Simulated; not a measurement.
## O started in the widest void in corundum Al2O3, 121 atoms, charge 0

All numbers come from an electronic-structure code (PAW, plane waves, no spin–orbit coupling) at the single k point (¼, ¼, ¼) without its symmetry partners. The atoms were relaxed with PBEsol in a fixed cell; other functionals are single points on those atoms unless said otherwise. The valence top and gap of the host come from its small cell on a dense mesh, with the band extrema sought between the mesh points, lined up by the mean potential, PBEsol gap 6.03 eV, r²SCAN gap 7.03 eV.

Cell: a = 9.548 Å, b = 9.548 Å, c = 13.014 Å, α = 90.00°, β = 90.00°, γ = 120.00°.

Nearest atoms after relaxation, from the placed atom (for vacancies from the middle of the vacant sites): Al at 1.86 Å, Al at 1.86 Å, O at 2.15 Å, O at 2.15 Å, O at 2.16 Å, O at 2.16 Å, O at 2.17 Å, O at 2.17 Å.

Chemical potentials μ are those of reference phases of the elements at zero temperature by the same functional (the usual solids, diamond for C, grey Sn, and the molecules H2, N2, O2, F2, Cl2, Br2 and S8).

| functional | E(defect) − E(host) − Σ nμ + q·E_VBM (eV) | monopole (eV) | alignment (eV) | formation energy at E_F = VBM (eV) | moment (μB) | wall time, shared host |
| --- | --- | --- | --- | --- | --- | --- |
| PBEsol | 6.11 | 0.00 | 0.00 | 6.11 | 0 (no spin) | 5.5 s on NVIDIA GB200 (relaxation) |
| r²SCAN | 6.87 | 0.00 | 0.00 | 6.87 | 0 (no spin) | 4.4 s on NVIDIA GB200 |

r²SCAN one-electron levels near the gap (the ten most localised at most), from the host's valence top:

```csv
level (eV),spin,filling,atoms sharing it,element of the atom with most weight
-0.30,both,2.00,59.1,spread
-0.27,both,2.00,65.2,spread
-0.20,both,2.00,61.7,spread
-0.18,both,2.00,62.8,spread
-0.12,both,2.00,67.2,spread
-0.12,both,2.00,69.2,spread
-0.11,both,2.00,67.0,spread
0.81,both,2.00,8.3,O
1.52,both,1.16,3.6,O
1.53,both,0.84,3.5,O
```

The runs had no spin polarisation though PBEsol leaves holes or close levels at the Fermi level; a state of higher spin may be lower.

All elements are taken at their own reference at once; growth conditions shift these energies, within the limits that competing phases set.

One k point and a cell of this size can leave errors of several tenths of an eV in such numbers.

The added oxygen has settled between two Al atoms at 1.86 Å, an ordinary Al–O bond length, but its nearest oxygens, at 2.15 Å and beyond, are much too far away for a peroxide bond. This disagrees with the well-known picture of neutral interstitial oxygen in corundum, which pairs with a lattice oxygen as a peroxide-like dumbbell. The relaxation probably stayed at a symmetric stationary point of the starting void, so the high formation energies, 6.11 eV in PBEsol and 6.87 eV in r²SCAN, describe this configuration rather than the stable interstitial.

The levels fit that reading. Two nearly degenerate O-derived states at 1.52 and 1.53 eV, low in the gap, share two electrons, as expected for oxygen 2p orbitals that lack the electrons needed to complete an oxide-like shell. Forming an O–O bond would relieve this deficiency by pushing an antibonding σ* orbital up, leaving it empty and the remaining orbitals filled. Without that distortion, Hund's rule would favour parallel spins in the near-degenerate pair.
